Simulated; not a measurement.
**AgF: a single-point run**

Wanted: a converged single-point run for AgF, and a check of what comes out. The structure is shown as the input types it.

Method: density functional or hybrid calculation with the settings of its input, plane waves (as first typed).

5 further runs of the same task are left out: 1 for a known fault of the program, 4 that didn't finish.

## Step 1: The system as given

Symmetry: Fm-3m, No. 225, cubic system. Conventional cell: a = 4.920 Å, b = 4.920 Å, c = 4.920 Å, α = 90.00°, β = 90.00°, γ = 90.00°. Around Ag (site symmetry m-3m) lie 6 F at 2.46 Å. F (site symmetry m-3m) is surrounded by 6 Ag at 2.46 Å.

Coordinates:

```
Ag F
1.0
     0.00000    2.45989    2.45989
     2.45989    0.00000    2.45989
     2.45989    2.45989    0.00000
Ag F
1 1
Direct
  0.00000 0.00000 0.00000
  0.50000 0.50000 0.50000
```

## Step 2: Input and run

Contents of input.yaml:

```yaml
crystal:
  lattice:
    - [0.0, 2.4598884539, 2.4598884539]
    - [2.4598884539, 0.0, 2.4598884539]
    - [2.4598884539, 2.4598884539, 0.0]
  atoms:
    - { symbol: Ag, position: [0.0, 0.0, 0.0] }
    - { symbol: F, position: [0.5, 0.5, 0.5] }
kpoints:
  mp_grid: { grid: [6, 6, 6] }
hamiltonian:
  xc: r2scan
scf:
  occupations: { method: fermi_dirac, width: 1.5 }
  n_extra_bands: 4
output:
  forces: true
  stress: true
  eigenvalues: true
```

The run is started by

```
$ dft run input.yaml --threads 4 --pin off --max-ram 3686MiB --backend cpu --events-out ev --progress --plain --runs-dir out
```

Q: Will this input give a usable result? If not, why, and what should change?

The run converged and reported no error. That alone doesn't make the input a sound one.

Look at the input: scf.occupations.width is 1.5. Occupations are smeared over electronvolts, wider than many features of the bands. A Fermi-Dirac width of 1.5 eV is an electron temperature of 17400 K.

The test: set scf.occupations.width to 0.02.

Time and hardware: of two timed runs behind this (inputs of 2 atoms), the shorter took 0.76 s of wall time and the longer 0.85 s, on 4 threads (processor not recorded). Among them: r2SCAN single point, 0.76 s. The program was a development build.
